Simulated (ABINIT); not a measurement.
**TiP in ABINIT: convergence with k mesh**

TiP:

```
Ti P
1.0
     0.00000    2.77530    2.77530
     2.77530    0.00000    2.77530
     2.77530    2.77530    0.00000
Ti P
1 1
Direct
  0.50000 0.50000 0.50000
  0.25000 0.25000 0.25000
```

The cell was built by a generator and needn't be a form met in nature.

```yaml
Program: ABINIT 10.8.3 (patched build)
Task: single point
Functional: PBE
Potentials_or_basis: PseudoDojo NC SR PBE v0.5 standard
Cutoff: 1143 eV
k_mesh: 2 × 2 × 2
Occupations: methfessel-paxton, width 0.05 eV
Spin: no spin polarisation
```

These are the settings of the first run; the series varies k mesh, with any setting tied to it.

Hardware: 1 thread of AMD EPYC 7571, on a shared host.

**Question.** The values tried are 2 × 2 × 2, 4 × 4 × 4, 5 × 5 × 5, 6 × 6 × 6, 7 × 7 × 7, 8 × 8 × 8, 10 × 10 × 10, 12 × 12 × 12, loosest first. From which on does the pressure stay within 0.1 GPa of the tightest run that finished?

**Answer.** From 5 × 5 × 5 on.

```tsv
k mesh	energy less the tightest run (meV/atom)	pressure (GPa)	SCF cycles	CPU time (s)	peak memory (GiB)
2 × 2 × 2	132.38	0.56	13	10	0.08
4 × 4 × 4	14.06	0.06	12	28	0.08
5 × 5 × 5	6.12	-0.14	12	40	0.09
6 × 6 × 6	0.42	-0.06	12	55	0.09
7 × 7 × 7	5.77	-0.03	12	73	0.09
8 × 8 × 8	1.45	-0.05	12	100	0.1
10 × 10 × 10	0.04	-0.10	12	160	0.11
12 × 12 × 12	0.00	-0.13	12	250	0.13
```

Against the tightest run, the energy stays within 1 meV/atom from 10 × 10 × 10 on. Meshes of other sizes hit other points, so gaps and Fermi surfaces needn't settle smoothly. The tightest run that finished is the yardstick and may itself not be fully converged.
